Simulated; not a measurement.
**NbN: levels of theory**

The task, for NbN: compare levels of theory.

Computed with an electronic-structure code (DFT PBE, scalar-relativistic, plane waves, PAW, and further levels as typed in the inputs, unless a step's input says otherwise).

## (1) The starting structure

The structure is cubic, space group Fm-3m (No. 225). The conventional cell has a = 4.400 Å, b = 4.400 Å, c = 4.400 Å, α = 90.00°, β = 90.00°, γ = 90.00°. Around Nb (site symmetry m-3m) lie 6 N at 2.20 Å. Around N (site symmetry m-3m) lie 6 Nb at 2.20 Å.

Structure file:

```
Nb N
1.0
     0.00000    2.20000    2.20000
     2.20000    0.00000    2.20000
     2.20000    2.20000    0.00000
Nb N
1 1
Direct
  0.00000 0.00000 0.00000
  0.50000 0.50000 0.50000
```

## (2) Relaxing cell and atoms: NbN, no spin

input.yaml

```yaml
crystal:
  lattice:
    - [0.0, 2.2, 2.2]
    - [2.2, 0.0, 2.2]
    - [2.2, 2.2, 0.0]
  atoms:
    - { symbol: Nb, position: [0.0, 0.0, 0.0] }
    - { symbol: "N", position: [0.5, 0.5, 0.5] }
scf:
  occupations: { method: gaussian, width: 0.1 }
output:
  forces: true
  stress: true
  eigenvalues: true
hamiltonian:
  xc: pbe
kpoints:
  mp_grid: { grid: [16, 16, 16] }
relax:
  f_tol: 0.005
  max_steps: 60
  cell: { stress_tol: 0.02 }
```

Command:

```console
dft run input.yaml --threads 2 --pin off --max-ram 14336MiB --backend cpu --events-out ev --progress --plain --runs-dir out
```

Standard output:

```text
Warning: RAYON_NUM_THREADS=2 ignored (pool sized by the plan → 2); use --threads N
Engine: dft, x86_64-unknown-linux-gnu
Pseudopotentials: kind: paw
Pseudopotential: Nb, paw, valence charge 13, recommended cutoff 420 eV (normal), Nb.paw
Pseudopotential: N, paw, valence charge 5, recommended cutoff 420 eV (normal), N.paw
Functional definition: PBE
  parameter kappa = 0.804
  parameter beta = 0.06672455060314922
  exchange = pbe_x(kappa = kappa, mu = beta*pi^2/3)
  correlation = pbe_c(beta = beta)
Crystal: 2 atoms, lattice volume = 21.296 Å³
Basis set: ecut = 420 eV, 411 PW (Γ), exchange–correlation on 48×48×48 points (8 copies of the dense FFT grid, shifted against one another)
Bands: 13, of which v1, the nominal top of the filled ones, is band 9 counted from 1 (8 counted from 0)
Symmetry: 48 space group operations
Space group: Fm-3m (ITA 225), of the structure as read, at distance tolerance 2.8e-5 Å
k-points: 145 of 4096
Non-local potential: Nb, projectors of the file, l = 0: 3, l = 1: 2, l = 2: 2, l = 3: 1
Non-local potential: N, projectors of the file, l = 0: 2, l = 1: 2, l = 2: 1
PAW form: soft (Blöchl's): semilocal exchange-correlation on the pseudo side does not see the compensation charge
PAW one-centre angular grid: Nb, 590 points (default); XC on 64 Gauss nodes
PAW one-centre angular grid: N, 110 points (default); XC on 64 Gauss nodes
Initial density: superposition of atomic densities (neutral atoms: chi_scale 0, normalization atom), corrected by the library's trained network
Initial wavefunctions: pseudopotential atomic-orbital guess
Functional: x = pbe(κ = 0.804, μ = 0.2195149727645171), c = pbe(β = 0.06672455060314922)
SCF iter   1: F=—  HF=-4938.206057 eV  |F-HF|=—  |Δ(HF+E_count)|=         —  Δρ=2.09e-3  dr2=4.42e-4  ethr=1.77e-3  ⟨swp⟩=5.1  Hψ=21834  notcnv=0  defer=17
automatic band count: the SCF goes on with 17 bands, as 13 were too few: the levels above may hold too much charge
preconditioner: auto → none  [metal: Δε(μ)=0.019 eV  Ē_g=14.966 eV  σ=0.100 eV  W_gap=0.11  n_scr=8 (ndim 8)  ℏωp=25.4 eV  f_vac=0.000  D(μ)=1.25/eV (n_scr^D=14)  sad-step TF]
SCF iter   2: F=—  HF=-4938.206130 eV  |F-HF|=—  |Δ(HF+E_count)|=   7.25e-5  Δρ=1.22e-3  dr2=1.66e-4  ethr=2.45e-6  ⟨swp⟩=2.6  Hψ=4641  notcnv=0  defer=19
SCF iter   3: F=—  HF=-4938.206215 eV  |F-HF|=—  |Δ(HF+E_count)|=   8.56e-5  Δρ=2.00e-4  dr2=7.94e-6  ethr=9.21e-7  ⟨swp⟩=2.5  Hψ=2617  notcnv=0  defer=19
SCF iter   4: F=—  HF=-4938.206210 eV  |F-HF|=—  |Δ(HF+E_count)|=   5.18e-6  Δρ=5.23e-5  dr2=2.33e-7  ethr=4.41e-8  ⟨swp⟩=2.6  Hψ=3097  notcnv=0  defer=19
iter 5 did not close the SCF: its close was put off for the readings that it lacked (scf_convergence_deferred on its scf_iter line)
SCF iter   5: F=-4938.206210 eV  HF=-4938.206210 eV  |F-HF|=4.70e-9  |Δ(HF+E_count)|=   3.07e-7  Δρ=7.84e-6  dr2=6.88e-9  ethr=1.29e-9  ⟨swp⟩=2.6  Hψ=3104  notcnv=0  defer=19
SCF iter   6: F=-4938.206210 eV  HF=-4938.206210 eV  |F-HF|=7.61e-10  |Δ(HF+E_count)|=   1.36e-9  Δρ=2.74e-6  dr2=9.64e-10  ethr=3.82e-11  ⟨swp⟩=5.1  Hψ=9499  notcnv=0
SCF 1 converged in 6 iterations: F = -4938.206210 eV  dr2 = 9.64e-10
relax step   1: F+E_penalty+E_count = -4938.20621030 eV  Δ(F+E_penalty+E_count) = +0.000e0 eV  max|allowed force component| = 4.286e-29 eV/Å  Δτ_max = 0.0000 Å  P = +4.645 GPa  Ω = 21.296 Å³  (6 SCF iters, dr2 threshold 1.00e-7 eV, accepted)
Crystal: 2 atoms, lattice volume = 21.706 Å³
Bands: 17, of which v1, the nominal top of the filled ones, is band 9 counted from 1 (8 counted from 0)
Initial density: handed on by an earlier stage of this run
Initial wavefunctions: those handed on with the density
iter 1 solved again at ethr=2.45e-5 eV; its pass at ethr=3.10e-3 eV (dr2=4.40e-3 eV) is discarded
SCF iter   1: F=—  HF=-4938.210056 eV  |F-HF|=—  |Δ(HF+E_count)|=         —  Δρ=4.24e-3  dr2=4.25e-3  ethr=2.45e-5  ⟨swp⟩=1.0  Hψ=13080  notcnv=0
preconditioner: auto → none  [metal: Δε(μ)=0.014 eV  Ē_g=14.726 eV  σ=0.100 eV  W_gap=0.08  n_scr=8 (ndim 8)  ℏωp=25.2 eV  f_vac=0.000  D(μ)=1.30/eV (n_scr^D=14)]
SCF iter   2: F=—  HF=-4938.209302 eV  |F-HF|=—  |Δ(HF+E_count)|=   7.54e-4  Δρ=1.84e-3  dr2=9.06e-4  ethr=2.36e-5  ⟨swp⟩=1.0  Hψ=2465  notcnv=0
SCF iter   3: F=—  HF=-4938.209115 eV  |F-HF|=—  |Δ(HF+E_count)|=   1.87e-4  Δρ=2.05e-4  dr2=5.95e-6  ethr=5.03e-6  ⟨swp⟩=1.1  Hψ=2526  notcnv=0
SCF iter   4: F=—  HF=-4938.209113 eV  |F-HF|=—  |Δ(HF+E_count)|=   2.52e-6  Δρ=3.49e-5  dr2=1.83e-7  ethr=3.31e-8  ⟨swp⟩=2.4  Hψ=3350  notcnv=0
iter 5 did not close the SCF: its close was put off for the readings that it lacked (scf_convergence_deferred on its scf_iter line)
SCF iter   5: F=-4938.209113 eV  HF=-4938.209113 eV  |F-HF|=1.16e-9  |Δ(HF+E_count)|=   1.63e-8  Δρ=3.72e-6  dr2=6.05e-10  ethr=1.01e-9  ⟨swp⟩=2.8  Hψ=3792  notcnv=0
SCF iter   6: F=-4938.209113 eV  HF=-4938.209113 eV  |F-HF|=9.09e-13  |Δ(HF+E_count)|=   1.23e-9  Δρ=2.90e-7  dr2=8.72e-12  ethr=3.36e-12  ⟨swp⟩=1.0  Hψ=6186  notcnv=0
SCF 2 converged in 6 iterations: F = -4938.209113 eV  dr2 = 8.72e-12
relax step   2: F+E_penalty+E_count = -4938.20911255 eV  Δ(F+E_penalty+E_count) = -2.902e-3 eV  max|allowed force component| = 4.963e-30 eV/Å  Δτ_max = 0.0000 Å  P = -1.429 GPa  Ω = 21.706 Å³  energy of the carried Pulay correction = -1.087e-3 eV  (6 SCF iters, dr2 threshold 2.00e-7 eV, accepted)
Crystal: 2 atoms, lattice volume = 21.608 Å³
iter 1 solved again at ethr=1.32e-6 eV; its pass at ethr=3.10e-3 eV (dr2=2.37e-4 eV) is discarded
SCF iter   1: F=—  HF=-4938.209873 eV  |F-HF|=—  |Δ(HF+E_count)|=         —  Δρ=9.87e-4  dr2=2.29e-4  ethr=1.32e-6  ⟨swp⟩=1.1  Hψ=11888  notcnv=0
preconditioner: auto → none  [metal: Δε(μ)=0.010 eV  Ē_g=14.802 eV  σ=0.100 eV  W_gap=0.06  n_scr=8 (ndim 8)  ℏωp=25.3 eV  f_vac=0.000  D(μ)=1.27/eV (n_scr^D=14)]
SCF iter   2: F=—  HF=-4938.209833 eV  |F-HF|=—  |Δ(HF+E_count)|=   4.04e-5  Δρ=4.26e-4  dr2=4.82e-5  ethr=1.27e-6  ⟨swp⟩=1.0  Hψ=2465  notcnv=0
SCF iter   3: F=—  HF=-4938.209819 eV  |F-HF|=—  |Δ(HF+E_count)|=   1.32e-5  Δρ=4.75e-5  dr2=3.06e-7  ethr=2.68e-7  ⟨swp⟩=1.1  Hψ=2525  notcnv=0
iter 4 did not close the SCF: its close was put off for the readings that it lacked (scf_convergence_deferred on its scf_iter line)
SCF iter   4: F=-4938.209819 eV  HF=-4938.209819 eV  |F-HF|=2.76e-9  |Δ(HF+E_count)|=   1.79e-8  Δρ=8.10e-6  dr2=9.73e-9  ethr=1.70e-9  ⟨swp⟩=2.5  Hψ=3454  notcnv=0
iter 5 did not close the SCF: its close was put off for the readings that it lacked (scf_convergence_deferred on its scf_iter line)
SCF iter   5: F=-4938.209819 eV  HF=-4938.209819 eV  |F-HF|=6.28e-11  |Δ(HF+E_count)|=  7.47e-10  Δρ=8.67e-7  dr2=3.38e-11  ethr=5.41e-11  ⟨swp⟩=2.7  Hψ=3724  notcnv=0
SCF iter   6: F=-4938.209819 eV  HF=-4938.209819 eV  |F-HF|=1.82e-12  |Δ(HF+E_count)|=  6.91e-11  Δρ=6.48e-8  dr2=4.36e-13  ethr=1.00e-12  ⟨swp⟩=1.0  Hψ=5510  notcnv=0
SCF 3 converged in 6 iterations: F = -4938.209819 eV  dr2 = 4.36e-13
relax step   3: F+E_penalty+E_count = -4938.20981944 eV  Δ(F+E_penalty+E_count) = -7.069e-4 eV  max|allowed force component| = 3.911e-30 eV/Å  Δτ_max = 0.0000 Å  P = -0.034 GPa  Ω = 21.608 Å³  energy of the carried Pulay correction = -8.292e-4 eV  (6 SCF iters, dr2 threshold 2.00e-7 eV, accepted)
[... 15 lines left out ...]
relax step   4: F+E_penalty+E_count = -4938.20982595 eV  Δ(F+E_penalty+E_count) = -6.511e-6 eV  max|allowed force component| = 2.958e-30 eV/Å  Δτ_max = 0.0000 Å  P = +0.000 GPa  Ω = 21.606 Å³  energy of the carried Pulay correction = -8.229e-4 eV  (7 SCF iters, accepted)
[... 17 lines left out ...]
relax step   5: F+E_penalty+E_count = -4938.21074306 eV  Δ(F+E_penalty+E_count) = -9.171e-4 eV  max|allowed force component| = 2.465e-30 eV/Å  Δτ_max = 0.0000 Å  P = +0.062 GPa  Ω = 21.606 Å³  stress off target by 6.19e-2 GPa  SCF on the basis re-selected at this cell (its energy is not comparable with the rows above)  (9 SCF iters)
[... 16 lines left out ...]
relax step   6: F+E_penalty+E_count = -4938.21073263 eV  Δ(F+E_penalty+E_count) = +1.044e-5 eV  max|allowed force component| = 4.996e-30 eV/Å  Δτ_max = 0.0000 Å  P = +0.001 GPa  Ω = 21.610 Å³  energy of the carried Pulay correction = -1.127e-5 eV  (7 SCF iters, accepted)
iter 1 solved again at ethr=4.80e-8 eV; its pass at ethr=3.10e-3 eV (dr2=8.63e-6 eV) is discarded
SCF iter   1: F=—  HF=-4938.210736 eV  |F-HF|=—  |Δ(HF+E_count)|=         —  Δρ=5.81e-7  dr2=3.46e-11  ethr=4.80e-8  ⟨swp⟩=3.0  Hψ=17901  notcnv=0
eigensolver tolerance schedule: the retry pair's looser diagonalisation over-reported the residual by 249219.07 of it (diagonalisation noise at an unbounded share of the residual, at the tolerance the schedule requests for it); recorded, not acted on — ethr = c·dr2/N_el stays at c = 1.0e-1
SCF iter   2: F=—  HF=-4938.210733 eV  |F-HF|=—  |Δ(HF+E_count)|=   3.14e-6  Δρ=3.34e-7  dr2=1.23e-11  ethr=1.00e-12  ⟨swp⟩=3.0  Hψ=4872  notcnv=0
SCF iter   3: F=—  HF=-4938.210733 eV  |F-HF|=—  |Δ(HF+E_count)|=    0.00e0  Δρ=2.07e-7  dr2=4.57e-12  ethr=1.00e-12  ⟨swp⟩=1.0  Hψ=2465  notcnv=0
iter 4 did not close the SCF: its close was put off for the readings that it lacked (scf_convergence_deferred on its scf_iter line)
SCF iter   4: F=-4938.210733 eV  HF=-4938.210733 eV  |F-HF|=9.09e-13  |Δ(HF+E_count)|=  9.09e-13  Δρ=1.29e-7  dr2=1.73e-12  ethr=1.00e-12  ⟨swp⟩=1.0  Hψ=2465  notcnv=0
iter 5 did not close the SCF: its close was put off for the readings that it lacked (scf_convergence_deferred on its scf_iter line)
SCF iter   5: F=-4938.210733 eV  HF=-4938.210733 eV  |F-HF|=9.09e-13  |Δ(HF+E_count)|=  1.82e-12  Δρ=9.71e-8  dr2=9.68e-13  ethr=1.00e-12  ⟨swp⟩=1.0  Hψ=2465  notcnv=0
iter 6 did not close the SCF: its close was put off for the readings that it lacked (scf_convergence_deferred on its scf_iter line)
SCF iter   6: F=-4938.210733 eV  HF=-4938.210733 eV  |F-HF|=0.00e0  |Δ(HF+E_count)|=  1.82e-12  Δρ=5.85e-8  dr2=3.49e-13  ethr=1.00e-12  ⟨swp⟩=1.0  Hψ=2465  notcnv=0
iter 7 did not close the SCF: its close was put off for the readings that it lacked (scf_convergence_deferred on its scf_iter line)
SCF iter   7: F=-4938.210733 eV  HF=-4938.210733 eV  |F-HF|=0.00e0  |Δ(HF+E_count)|=    0.00e0  Δρ=2.54e-8  dr2=6.63e-14  ethr=1.00e-12  ⟨swp⟩=1.0  Hψ=2465  notcnv=0
SCF iter   8: F=-4938.210733 eV  HF=-4938.210733 eV  |F-HF|=9.09e-13  |Δ(HF+E_count)|=    0.00e0  Δρ=7.87e-9  dr2=6.52e-15  ethr=1.00e-12  ⟨swp⟩=2.1  Hψ=6844  notcnv=0
SCF 7 converged in 8 iterations: F = -4938.210733 eV  dr2 = 6.52e-15
relax step   7: F+E_penalty+E_count = -4938.21073263 eV  Δ(F+E_penalty+E_count) = -1.819e-12 eV  max|allowed force component| = 3.221e-30 eV/Å  Δτ_max = 0.0000 Å  P = +0.001 GPa  Ω = 21.610 Å³  stress off target by 8.00e-4 GPa  SCF on the basis re-selected at this cell (its energy is not comparable with the rows above)  (8 SCF iters)
basis re-selected at this cell: Δ(F+E_penalty+E_count) = -1.819e-12 eV, ΔP = +0.000 GPa vs the last step (what re-selecting the basis moved, of the pressure what is left beyond the Pulay correction that the steps carried, after the strain that the cell walked since its last selection, with what the two solves' SCF thresholds leave and, on support functions, any second-order correction that the steps lacked; it is no measure of the basis error at this ecutwfc). This SCF's stress stands 8.00e-4 GPa from its target on what of the cell is left free (relax.cell.stress_tol is 2.00e-2 GPa) and its largest allowed force component is 3.22e-30 eV/Å (relax.f_tol is 5.00e-3 eV/Å): within both
SCF converged after 8 iterations
Free energy (F): -4938.210733 eV
Harris-Foulkes:  -4938.210733 eV  (|F-HF|=9.09e-13)
Internal energy: -4938.204364 eV  (E = F + TS)
E sigma→0 (E₀):  -4938.207548 eV
Entropy (-TS):   -0.006369 eV (-3.185 meV/atom)
Fermi energy:    20.173476 eV
--- Per-component energies (eV) ---
  E_band       = -16.921553
  E_kinetic    = 527.488164
  E_local      = -735.594255  (includes V_loc(G=0)·N_el)
  E_nonlocal   = 163.719356
  E_hartree    = 222.141941
  E_xc         = -236.933831
  E_vxc        = -291.214048  (∫ρ·V_xc dr)
  E_paw        = -3199.987940  (= ΣΔE_a)
  E_vpaw       = -125.604738  (= ΣTr[D̂ρ^β])
  E_aug_tail   = 0.000087  (compensation charges beyond the density's cutoff)
  E_ewald      = -1679.037885
  E_smearing   = -0.006369  (= −TS)
  E_closure    = 0.000000  (closes the sum)
  Σ components = -4938.210733   (vs F -4938.210733, Δ=0.00e0)
--- Forces (eV/Å), atoms counted from 1 ---
  atom   1  Nb    -0.00000000    -0.00000000    -0.00000000
  atom   2  N      0.00000000    -0.00000000    -0.00000000
  max |Σ_I F_I| component: 6.71e-30 eV/Å
--- Stress (GPa, compression-positive) ---
        0.000800      -0.000000      -0.000000
       -0.000000       0.000800       0.000000
       -0.000000       0.000000       0.000800
  P = ⅓ Tr σ = 0.0008 GPa (0.008 kbar)
--- Band table (eV; the first three rows and the last of 145) ---
  k-point 0: bands = ["-36.2251", "-11.9088", "-11.9088", "-11.9088", "2.6765", "16.8859", "16.8859", "16.8859", "18.2093", "18.2093", "18.2093", "20.0303", "20.0303", "23.2246", "29.5525", "42.5075", "42.5075"]
  k-point 1: bands = ["-36.2204", "-11.9495", "-11.9121", "-11.9121", "2.7589", "16.4162", "16.5285", "16.5285", "18.3550", "18.3550", "18.4617", "20.4262", "20.4262", "23.4613", "29.8033", "41.6149", "42.0389"]
  k-point 2: bands = ["-36.2070", "-12.0639", "-11.9216", "-11.9216", "2.9956", "15.4919", "15.8251", "15.8251", "18.6751", "18.6751", "18.8421", "21.3507", "21.3507", "24.0769", "30.4874", "40.0045", "40.7776"]
  k-point 144: bands = ["-36.0590", "-12.4799", "-12.4799", "-12.2640", "3.9976", "13.5953", "14.2163", "14.2163", "20.0657", "20.0657", "22.8853", "23.4770", "24.6185", "31.6819", "31.8300", "31.8300", "35.8979"]
--- Relaxed structure (5 steps of the walk, 5 accepted, 2 SCFs on fresh bases) ---
  F+E_penalty+E_count = -4938.21073263 eV   max|allowed force component| = 3.221e-30 eV/Å   (the final SCF, on the basis selected at the relaxed cell)
  cell:  # Å, volume = 21.6104 Å³
    - [4.076297626316472e-34, 2.210772792368422, 2.210772792368422]
    - [2.210772792368422, 8.216287403044138e-34, 2.210772792368422]
    - [2.210772792368422, 2.210772792368422, 5.668601386596343e-34]
  atoms:
    - { symbol: Nb, position: [-2.9180756733138684e-34, 3.2098832406452684e-34, 8.754227019940716e-35] }
    - { symbol: N, position: [0.5, 0.5, 0.5] }
```

Wall time 9.6 s (2 threads of Intel Xeon Platinum 8259CL at 2.50GHz (Skylake/Cascade Lake), shared host); peak memory 0.43 GiB.

Relaxation path:

```
step  E - E(step 1) (eV/cell)  largest force component (eV/Å)  pressure (GPa)  volume (Å³)
   1                   0.0000                          0.0000            4.65        21.30
   2                  -0.0029                          0.0000           -1.43        21.71
   3                  -0.0036                          0.0000           -0.03        21.61
   4                  -0.0036                          0.0000            0.00        21.61
   5                  -0.0045                          0.0000            0.06        21.61
   6                  -0.0045                          0.0000            0.00        21.61
   7                  -0.0045                          0.0000            0.00        21.61
```

Step 1 is the start. Steps 5, 7 each repeat the geometry before them on a plane-wave basis chosen anew, so the energy can jump there without any move.

Lengths and angles in the start's conventional setting:

|  | before | after | change |
| --- | --- | --- | --- |
| a (Å) | 4.400 | 4.422 | +0.5 % |
| b (Å) | 4.400 | 4.422 | +0.5 % |
| c (Å) | 4.400 | 4.422 | +0.5 % |
| volume (Å³/atom) | 10.65 | 10.81 | +1.5 % |
| shortest distance (Å) | 2.200 | 2.211 | +0.5 % |
| space group (0.01 Å) | Fm-3m | Fm-3m | same |

Forces and stress were held to the start's 48 operations: a distortion of lower symmetry was not tested.

(Part 1 of 4 ends here.)
